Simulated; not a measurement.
These are results of an electronic-structure code, DFT PBE, scalar-relativistic, plane waves, PAW, not measurements. Each cell gets a short relaxation within its symmetry: 420 eV, a coarse mesh through Γ, smearing of 0.15 eV, at most 16 steps to 0.08 eV/Å and 0.8 GPa. No spin polarisation. Energies are free energies per atom, good to about 0.1 eV/atom between metallic cells, end volumes are rough, and groups of ends are read at 0.1 Å.

These relaxed cells of Ga3SbSe4 both derive from the rock-salt structure, more or less distorted, and differ in how Ga and Sb are arranged on its sites.

Cell 1.

```
CELL_PARAMETERS angstrom
3.95222 0.00000 0.00000
0.00000 3.95222 0.00000
0.00000 0.00000 12.21856
ATOMIC_POSITIONS crystal
Ga 0.50000 0.50000 0.72680
Ga 0.00000 0.00000 0.50000
Ga 0.50000 0.50000 0.27320
Sb 0.00000 0.00000 0.00000
Se 0.00000 0.00000 0.24434
Se 0.50000 0.50000 0.00000
Se 0.00000 0.00000 0.75566
Se 0.50000 0.50000 0.50000
```

Cell 2.

```
CELL_PARAMETERS angstrom
5.74257 0.00000 0.00000
0.00000 5.74257 0.00000
0.00000 0.00000 5.74257
ATOMIC_POSITIONS crystal
Ga 0.00000 0.00000 0.50000
Ga 0.00000 0.50000 0.00000
Ga 0.50000 0.00000 0.00000
Sb 0.50000 0.50000 0.50000
Se 0.00000 0.00000 0.00000
Se 0.50000 0.50000 0.00000
Se 0.50000 0.00000 0.50000
Se 0.00000 0.50000 0.50000
```

Q: Which of the two orders is favoured, and by what margin per atom?

A: Cell 1 (P4/mmm) is lower; cell 2 (Pm-3m) lies about 0.12 eV/atom higher. Cell 1, 23.9 Å³/atom: Ga on a site of symmetry 4mm has 5 Se at 2.77–2.82 Å and 1 Se at 3.34 Å; Ga on a site of symmetry 4/mmm is surrounded by 4 Se at 2.79 Å and 2 Se at 3.12 Å; Sb has 4 Se at 2.79 Å and 2 Se at 2.99 Å; around Se on a site of symmetry 4mm lie 4 Ga at 2.82 Å, 1 Sb at 2.99 Å and 1 Ga at 3.12 Å; 2 more sites not described. Cell 2, 23.7 Å³/atom: Ga has 6 Se at 2.87 Å; Sb has 6 Se at 2.87 Å; Se on a site of symmetry m-3m is surrounded by 6 Ga at 2.87 Å; around Se on a site of symmetry 4/mmm lie 2 Sb at 2.87 Å and 4 Ga at 2.87 Å. Another cell of the search lies lower still, by about 0.15 eV/atom.

Spin–orbit coupling, which can matter for Sb, is left out. Cells relaxed within their symmetry can be saddle points. Other orderings may lie lower.

Timing: of two of the runs behind this (PBE cell relaxation; inputs of 8 atoms), the shorter needed 8.5 s of wall time and the longer 24 s, on one thread of Arm Neoverse V1. Launch command: `dft run input.yaml --threads 1 --pin off --max-ram 2560MiB --backend cpu --events-out ev --progress --plain --runs-dir out`. The hosts were shared, so the times are rough. The program was a development build.
